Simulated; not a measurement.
**Two states of NiPdO2**

```
CELL_PARAMETERS angstrom
1.46860 2.41072 -0.02115
-1.47202 2.41270 0.07000
-0.18981 -1.54872 5.88505
ATOMIC_POSITIONS crystal
Pd 0.99160 0.12967 0.02848
Ni 0.48895 0.55959 0.51545
O 0.09280 0.10020 0.33048
O 0.90288 0.83678 0.64934
```

Level: r2SCAN, with U_eff = 1.02 eV on Ni d (atomic projectors); 500 eV; 7×7×3 (shifted by 0, 0.5, 0 steps) mesh; gaussian occupations (width 0.0347 eV); the program, fixed geometry.

State A: no moments (no spin polarisation). State B: Ni2 down (collinear spin).

Compare the two self-consistent states.

State B is lower by 47.4 meV an atom at zero smearing.

| state | free energy (meV/atom) | largest moment in a small sphere (μB) | net moment (μB/cell) | gap on mesh (eV) | pressure (GPa) | largest force (eV/Å) |
| --- | --- | --- | --- | --- | --- | --- |
| A | 47.4 | 0.00 | 0.00 | metal | 19.4 | 5.96 |
| B | 0.0 | 0.92 | 1.02 | metal | 21.7 | 6.60 |

Origin: a cell with some sites substituted, so it need not be a known compound. Caveats: another magnetic order, which this cell may not hold, can open a gap; the k mesh is coarse if the cell is a metal; atoms or cell far from equilibrium.

Cost: of two timed runs behind this (inputs of 4 atoms), the shorter took 42 s of wall time and the longer 60 s, on one thread (processor not recorded). The program was a development build.
